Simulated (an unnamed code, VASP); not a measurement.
## One calculation of CuI2, two programs

Contents of POSCAR:

```
CuI2
1.0
    4.0870190000      0.0000000000      0.0000000000
   -2.0435100000      3.5394630000      0.0000000000
    0.0000000000      0.0000000000      6.7518420000
Cu I
1 2
Direct
    0.0000000000      0.0000000000      0.0000000000
    0.3333000000      0.6667000000      0.7576300000
    0.6667000000      0.3333000000      0.2423700000
```

INCAR.step1

```
SYSTEM = CuI2
PREC = Accurate
ENCUT = 520
EDIFF = 1E-5
ISMEAR = -1
SIGMA = 0.0284
LREAL = .False.
LASPH = .True.
NELM = 100
ALGO = Normal
ISIF = 2
LWAVE = .True.
LCHARG = .False.
GGA = PE
NBANDS = 20
```

The input INCAR.step2:

```
SYSTEM = CuI2
PREC = Accurate
ENCUT = 520
EDIFF = 1E-6
ISMEAR = -1
SIGMA = 0.0284
LREAL = .False.
LASPH = .True.
NELM = 100
ALGO = Normal
ISIF = 2
LWAVE = .False.
LCHARG = .False.
GGA = PE
LHFCALC = .True.
HFSCREEN = 0.2079
PRECFOCK = Normal
ISTART = 1
NBANDS = 20
```

File KPOINTS:

```
Automatic mesh
0
Gamma
  3 3 2
  0 0 0
```

Input for the unnamed code:

```yaml
crystal:
  lattice:
    - [4.087019, 0.0, 0.0]
    - [-2.04351, 3.539463, 0.0]
    - [0.0, 0.0, 6.751842]
  atoms:
    - { symbol: Cu, position: [0.0, 0.0, 0.0] }
    - { symbol: I, position: [0.3333, 0.6667, 0.75763] }
    - { symbol: I, position: [0.6667, 0.3333, 0.24237] }
  symmetry: { tolerance: 0.0003 }
kpoints:
  mp_grid: { grid: [3, 3, 2], shift: [0, 0, 0] }
magnetization:
  spin_polarized: false
scf:
  occupations: { method: fermi_dirac, width: 0.0284 }
hamiltonian:
  pseudopotentials: { kind: paw }
  xc: hse06
basis:
  ecutwfc: 420
  fft_grid_basis: typed
output:
  forces: true
  stress: true
  eigenvalues: true
  bader: true
  populations: true
  elf: true
  write_potential: true
  volumetric_format: npy
  dos:
    e_range: [-12, 8]
    de: 0.05
    projected: { site_lists: { Cu: [Cu], I: [I] } }
    method: { smearing: { sigma: 0.1, scheme: gaussian } }
```

The cell was built by a generator and needn't be a form met in nature.

Alike in both runs: task single point; functional HSE06; k mesh 3 × 3 × 2; occupations fermi-dirac, width 0.0284 eV; no spin polarisation.

|  | VASP | unnamed code |
| --- | --- | --- |
| version | VASP 6.6.1 | unnamed code |
| potentials or method | VASP PAW PBE potentials, release 64 (Cu, I) | PAW plane waves |
| plane-wave cutoff (eV) | 520 | 420 |
| valence electrons in the cell | 25 | 53 |

|  | VASP | unnamed code | unnamed code less VASP |
| --- | --- | --- | --- |
| pressure (GPa) | -2.8 | -2.6 | +0.18 |
| largest component of the traceless stress (GPa) | 0.73 | 0.72 | -0.009 |
| rms of the force components (eV/Å) | 0.211 | 0.207 | -0.0043 |

Atom by atom the forces differ by 0.004 eV/Å (rms over components). The two sets of potentials don't hold the same shells in valence. The unnamed code warned: «filled_band_counts_differ_across_k_points».

Caveats: the k mesh is coarse (spacing up to 0.59 Å⁻¹), so the values aren't converged, least of all with exact exchange; the PAW data sets were made with another functional, which shifts forces and pressure a little (VASP); this functional lacks dispersion, which binds the layers, so the pressure and a relaxed spacing across them are unreliable; an odd number of electrons without spin polarisation forces a metal; a magnetic or distorted state may lie lower; the run has no spin polarisation. The runs have no spin-orbit coupling, so splittings on I are missing.
